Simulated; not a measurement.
What a trial cell of Cs2S3 relaxes into

All numbers below come from an electronic-structure code, DFT PBE, scalar-relativistic, plane waves, PAW.

The start puts Cs2S3 on the sites of a reported Th3Ga2 cell (P4/mbm, No. 127), with Cs in place of Ga, S in place of Th, at a guessed volume.

The final relaxation ran on this input, with the default PAW datasets:

```yaml
crystal:
  lattice:
    - [9.6975245418, 0.0, 0.0]
    - [0.0, 9.6975245418, 0.0]
    - [0.0, 0.0, 3.9972921703]
  atoms:
    - { symbol: Cs, position: [0.2918227208, 0.7918227208, 0.0] }
    - { symbol: Cs, position: [0.2081772792, 0.2918227208, 0.0] }
    - { symbol: Cs, position: [0.7081772792, 0.2081772792, 0.0] }
    - { symbol: Cs, position: [0.7918227208, 0.7081772792, 0.0] }
    - { symbol: S, position: [0.0, 0.0, 0.0] }
    - { symbol: S, position: [0.5, 0.5, 0.0] }
    - { symbol: S, position: [0.0729386492, 0.5729386492, 0.5] }
    - { symbol: S, position: [0.4270613508, 0.0729386492, 0.5] }
    - { symbol: S, position: [0.9270613508, 0.4270613508, 0.5] }
    - { symbol: S, position: [0.5729386492, 0.9270613508, 0.5] }
basis:
  ecutwfc: 420
kpoints:
  mp_grid: { grid: [4, 4, 10] }
hamiltonian:
  xc: pbe
scf:
  occupations: { method: gaussian, width: 0.1 }
output:
  forces: true
  stress: true
  eigenvalues: true
relax:
  adjacent_minimum: "off"
  f_tol: 0.01
  max_steps: 80
  cell: { stress_tol: 0.05 }
```

Launched as:

```bash
dft run input.yaml --threads 1 --pin off --max-ram 2560MiB --backend cpu --events-out ev --progress --plain --runs-dir out
```

Time: 7.1 min on 1 thread of Intel(R) Xeon(R) Platinum 8259CL CPU @ 2.50GHz (Skylake/Cascade Lake) (shared host), peak memory 0.9 GiB.

The program printed at the end:

```
SCF converged after 6 iterations
Free energy (F): -28099.722034 eV
Harris-Foulkes:  -28099.722034 eV  (|F-HF|=7.28e-12)
Internal energy: -28099.627244 eV  (E = F + TS)
E sigma→0 (E₀):  -28099.674639 eV
Entropy (-TS):   -0.094789 eV (-9.479 meV/atom)
Fermi energy:    3.642047 eV
--- Per-component energies (eV) ---
  E_band       = -282.161758
  E_kinetic    = 1204.662070
  E_local      = -1921.859489  (includes V_loc(G=0)·N_el)
  E_nonlocal   = 292.071854
  E_hartree    = 640.240755
  E_xc         = -1276.359170
  E_vxc        = -1025.297017  (∫ρ·V_xc dr)
  E_paw        = -23868.076925  (= ΣΔE_a)
  E_vpaw       = -112.220693  (= ΣTr[D̂ρ^β])
  E_aug_tail   = 0.000004  (compensation charges beyond the density's cutoff)
  E_ewald      = -3170.306344
  E_smearing   = -0.094789  (= −TS)
  E_closure    =  0.000000  (closes the sum)
  Σ components = -28099.722034   (vs F -28099.722034, Δ=0.00e0)
--- Forces (eV/Å), atoms counted from 1 ---
  atom   1  Cs    -0.00238271    -0.00238271     0.00000000
  atom   2  Cs     0.00238271    -0.00238271     0.00000000
  atom   3  Cs     0.00238271     0.00238271     0.00000000
  atom   4  Cs    -0.00238271     0.00238271     0.00000000
  atom   5  S      0.00000000     0.00000000     0.00000000
  atom   6  S      0.00000000     0.00000000     0.00000000
  atom   7  S      0.00949659     0.00949659     0.00000000
  atom   8  S     -0.00949659     0.00949659     0.00000000
  atom   9  S     -0.00949659    -0.00949659     0.00000000
  atom  10  S      0.00949659    -0.00949659     0.00000000
  max |Σ_I F_I| component: 1.23e-32 eV/Å
--- Stress (GPa, compression-positive) ---
       -0.003274       0.000000       0.000000
        0.000000      -0.003274       0.000000
        0.000000       0.000000      -0.008616
  P = ⅓ Tr σ = -0.0051 GPa (-0.051 kbar)
--- Relaxed structure (5 steps of the walk, 4 accepted, 1 SCFs on fresh bases) ---
  F+E_penalty+E_count = -28099.72203386 eV   max|allowed force component| = 9.497e-3 eV/Å   (the final SCF, on the basis selected at the relaxed cell)
  cell:  # Å, volume = 364.7243 Å³
    - [9.853153, 0.000000, 0.000000]
    - [0.000000, 9.853153, 0.000000]
    - [0.000000, 0.000000, 3.756768]
  atoms:
    - { symbol: Cs, position: [0.291880, 0.791880, 0.000000] }
    - { symbol: Cs, position: [0.208120, 0.291880, 0.000000] }
    - { symbol: Cs, position: [0.708120, 0.208120, 0.000000] }
    - { symbol: Cs, position: [0.791880, 0.708120, 0.000000] }
    - { symbol: S, position: [0.000000, 0.000000, 0.000000] }
    - { symbol: S, position: [0.5, 0.5, 0.000000] }
    - { symbol: S, position: [0.071759, 0.571759, 0.500000] }
    - { symbol: S, position: [0.428241, 0.071759, 0.500000] }
    - { symbol: S, position: [0.928241, 0.428241, 0.500000] }
    - { symbol: S, position: [0.571759, 0.928241, 0.500000] }
```

Absolute energies hang on the potentials; compare differences alone.

The result has space group P4/mbm (No. 127). Cs has 8 S at 3.53–3.60 Å and 2 Cs at 3.76 Å; S on Wyckoff site a (2 atoms of the primitive cell) is coordinated by 4 Cs at 3.53 Å and 2 S at 3.76 Å; S on Wyckoff site h (4 atoms of the primitive cell) has 1 S at 2.00 Å.

Against the elements it lies at -0.43 eV/atom. The zero of energy is the elements' standard structures at the same level; no fitted shifts are applied.

For metals, differences of a few meV/atom aren't resolved.

A structure relaxed within its symmetry needn't be a true minimum.